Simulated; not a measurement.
**Is this Al₆Ni₅Pd structure stable?**

The structure comes from a generated guess, relaxed at this level; another structure or a mixture of phases may lie lower.

Method: DFT PBE, scalar-relativistic, plane waves, PAW. The final run on the 12-atom cell used 420 eV, a Γ-centred 12×12×2 mesh, 0.10 eV smearing and no spin polarisation.

```
Al Ni Pd
1.0
     2.91473    0.00000    0.00000
     0.00000    2.91473    0.00000
     0.00000    0.00000   17.69257
Al Ni Pd
6 5 1
Direct
  0.00000 0.00000 0.75694
  0.00000 0.00000 0.91911
  0.00000 0.00000 0.08089
  0.00000 0.00000 0.24306
  0.00000 0.00000 0.40514
  0.00000 0.00000 0.59486
  0.50000 0.50000 0.83830
  0.50000 0.50000 0.00000
  0.50000 0.50000 0.16170
  0.50000 0.50000 0.32410
  0.50000 0.50000 0.67590
  0.50000 0.50000 0.50000
```

Formation energies are uncorrected and refer to the elements' standard structures at the same level.

Problem. These tests were run: energy against the elements; random kick, then relaxation without symmetry; phonons at Γ; elastic tensor. What do they show?

Solution.

```tsv
test	result
energy against the elements	−0.68 eV/atom
random kick, then relaxation without symmetry	returns
phonons at Γ	lowest optical mode 70 cm⁻¹
elastic tensor	least eigenvalue 57 GPa
```

It fails none of these tests. Other phases of the system weren't compared here, so this isn't yet thermodynamic stability. Phonons away from Γ weren't computed.

Trial moments died out on the coarse mesh, so the last step has no spin; another magnetic start might hold. The kick test ran on a coarse mesh. The run for the phonons used a 12×12×2 k mesh and Fermi–Dirac smearing of 0.15 eV. The run for the elastic tensor used a 12×12×2 k mesh and Fermi–Dirac smearing of 0.15 eV.

Wall times, where recorded: PBE single point (12 atoms), 18 s; PBE cell relaxation (2 runs, 12 atoms), 63 to 85 s each; PBE phonon run, 17 min; PBE elastic-constant run (12 atoms), 20 min. They ran on 4 threads of Intel Xeon at 2.5 GHz (Skylake/Cascade Lake). Launch command: `dft run input.yaml --threads 4 --pin off --max-ram 8192MiB --backend cpu --events-out ev --progress --plain --runs-dir out`. Each time covers all that its run computed. The hosts were shared, and the program was a development build.
